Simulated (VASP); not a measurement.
# MoS₂: electric field gradients, by spin-orbit coupling

MoS₂, R3m (no. 160), 3 atoms in the cell.

| Spin-orbit coupling | Vzz of S (V/Å²) | Vzz of Mo (V/Å²) | Time (s) |
|---|---|---|---|
| no | -54.73 | -83.11 | 43 |
| yes | -54.59 | -83.20 | 343 |

Limits: The S sites differ; the column shows the first in the POSCAR.

## Input of the first row

INCAR:
```
SYSTEM = MoS2
  ALGO = Normal
  EDIFF = 1E-7
  ENCUT = 400
  GGA = PE
  ISMEAR = 0
  KPAR = 2
  LASPH = .True.
  LCHARG = .False.
  LEFG = .True.
  LREAL = .False.
  LWAVE = .False.
  NELM = 120
  PREC = Accurate
  QUAD_EFG = -22 -67.8
  SIGMA = 0.02
```

KPOINTS:
```
k-points
0
Gamma
  9 9 9
```

POSCAR:
```
MoS2
1.0
    1.5800000000      0.9122134253      6.1500000000
   -1.5800000000      0.9122134253      6.1500000000
    0.0000000000     -1.8244268506      6.1500000000
Mo S
1 2
Direct
    0.0000000000      0.0000000000      0.0000000000
    0.4170000000      0.4170000000      0.4170000000
    0.2500000000      0.2500000000      0.2500000000
```

Commands:
```
cat potpaw_PBE.64/Mo_sv/POTCAR potpaw_PBE.64/S/POTCAR > POTCAR
mpirun -np 2 vasp_std > vasp.out
```

Changes of the last row against the first:
```
+ LSORBIT = True
+ MAGMOM = 9*0
+ GGA_COMPAT = False
- mpirun -np 2 vasp_std > vasp.out
+ mpirun -np 2 vasp_ncl > vasp.out
```

VASP 6.6.1 took 43 s on 2 cores (Intel Xeon 6975P-C (Granite Rapids)), a shared host.
